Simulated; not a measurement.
# C, simple cubic: geometry optimisation

Theory: DFT, BLYP, plane waves (420 eV) with PAW, scalar-relativistic. The PAW files were generated under PBE, with cores re-solved for the functional.

k-point mesh 16×16×16, Fermi-Dirac smearing 0.1 eV, no spin polarisation. Cell and atoms relax.

Starting structure:

```yaml
crystal:
  lattice:
    - [1.9260827495, 0.0, 0.0]
    - [0.0, 1.9260827495, 0.0]
    - [0.0, 0.0, 1.9260827495]
  atoms:
    - { symbol: C, position: [0.0, 0.0, 0.0] }
hamiltonian:
  xc: blyp
  pseudopotentials:
    kind: paw
    paw:
      C: "pseudopotentials/C.paw"
basis:
  ecutwfc: 420
  fft_grid_basis: typed
kpoints:
  mp_grid: { grid: [16, 16, 16], shift: [0, 0, 0] }
magnetization:
  spin_polarized: false
scf:
  occupations: { method: fermi_dirac, width: 0.1 }
relax:
  max_steps: 60
  f_tol: 0.01
  cell: {}
```

What cell does the relaxation end in?

Pm-3m with a = 1.803 Å; 5.86 Å³ per atom against 7.15 at the start (-17.9 %).

How much energy does the relaxation gain?

152.0 meV per atom.

Path of the relaxation (the plane waves are chosen anew near the end, which can shift the energy a little):

```
step  E − E(final) (meV/atom)  V (Å³/atom)  P (GPa)  max force (eV/Å)
   0                   152.01        7.145   -32.55             0.000
   1                    42.81        6.508   -20.15             0.000
   2                     0.81        5.687     8.56             0.000
   3                    -3.07        5.892    -0.79             0.000
   4                    -3.19        5.873    -0.02             0.000
   5                     0.01        5.873    -0.39             0.000
   6                    -0.07        5.864     0.01             0.000
   7                     0.00        5.864     0.00             0.000
```

Timing: the BLYP relaxation behind this took 5.9 s of wall time on 2 threads (processor not recorded). The program was a development build.
